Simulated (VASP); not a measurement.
VASP 6.6.1 run: CaS

INCAR

```
SIGMA = 0.02
LASPH = .TRUE.
IBRION = 2
LCHARG = .FALSE.
ENCUT = 600
LWAVE = .FALSE.
PREC = High
NSW = 40
LREAL = .FALSE.
EDIFFG = -5E-3
NBANDS = 15
NELM = 120
EDIFF = 1E-7
ISIF = 3
ISMEAR = -1
GGA = PS
```

KPOINTS

```
KPOINTS created by Atomic Simulation Environment
0
Gamma
6 6 6
0 0 0
```

POSCAR

```
Ca S
 1.0000000000000000
    -0.0000000000000000    3.1516179375754327    3.1516179375754327
     3.1516179375754327    0.0000000000000000    3.1516179375754327
     3.1516179375754327    3.1516179375754327    0.0000000000000000
 Ca  S
   1   1
Cartesian
  0.0000000000000000  0.0000000000000000  0.0000000000000000
  1.5758089687877161  1.5758089687877161  1.5758089687877161
```

The recommended PBE PAW datasets give the neutral cell 16 valence electrons.

Command

```
mpirun -np 1 vasp_std
```

How does this run end, and what does it give?

It converged. Results: relaxed cell vector lengths 4.410, 4.410, 4.410 Å; relaxed cell volume 60.63 Å³.

OSZICAR

```
N       E                     dE             d eps       ncg     rms          rms(c)
DAV:   1     0.119354359977E+03    0.11935E+03   -0.77987E+03   480   0.106E+03
DAV:   2    -0.441010844243E+01   -0.12376E+03   -0.11714E+03   599   0.248E+02
DAV:   3    -0.104763206623E+02   -0.60662E+01   -0.60113E+01   677   0.523E+01
DAV:   4    -0.108493120308E+02   -0.37299E+00   -0.37266E+00   715   0.109E+01
DAV:   5    -0.108528191898E+02   -0.35072E-02   -0.35070E-02   663   0.126E+00    0.488E+00
DAV:   6    -0.102947254533E+02    0.55809E+00   -0.84750E-01   550   0.418E+00    0.309E+00
DAV:   7    -0.102481192115E+02    0.46606E-01   -0.17484E-01   620   0.238E+00    0.176E+00
DAV:   8    -0.102555273679E+02   -0.74082E-02   -0.35991E-02   599   0.154E+00    0.441E-01
DAV:   9    -0.102546984532E+02    0.82891E-03   -0.26480E-03   599   0.435E-01    0.216E-01
DAV:  10    -0.102556480495E+02   -0.94960E-03   -0.10789E-03   529   0.216E-01    0.222E-02
...
   2 F= -.10263555E+02 E0= -.10263555E+02  d E =-.780146E-02
       N       E                     dE             d eps       ncg     rms          rms(c)
DAV:   1    -0.102646498951E+02   -0.10948E-02   -0.26383E-02   662   0.147E+00    0.205E-01
DAV:   2    -0.102638918769E+02    0.75802E-03   -0.22113E-03   649   0.363E-01    0.102E-01
DAV:   3    -0.102636343391E+02    0.25754E-03   -0.10879E-03   828   0.247E-01    0.424E-02
DAV:   4    -0.102636413942E+02   -0.70551E-05   -0.27317E-05   572   0.475E-02    0.238E-02
DAV:   5    -0.102636463122E+02   -0.49180E-05   -0.26725E-05   756   0.175E-02    0.351E-03
DAV:   6    -0.102636461675E+02    0.14477E-06   -0.52846E-07   564   0.458E-03    0.226E-03
DAV:   7    -0.102636461817E+02   -0.14287E-07   -0.35986E-07   701   0.208E-03
   3 F= -.10263646E+02 E0= -.10263646E+02  d E =-.789256E-02
```

```
ionic step  ΔE (meV/atom)  volume (Å³)  largest force (eV/Å)  pressure (GPa)  electronic steps
         1            0.0        62.61                 0.000           -1.25                15
         2           -3.9        60.43                 0.000            0.14                11
         3           -3.9        60.63                 0.000            0.00                 7
```

On sound settings the PBEsol relaxation ends at 60.63 Å³.

The VASP run behind this (2 atoms in its input) took 43 s of wall time on one MPI rank of Intel Xeon Platinum 8488C. The host was shared with other jobs, which can slow a run.
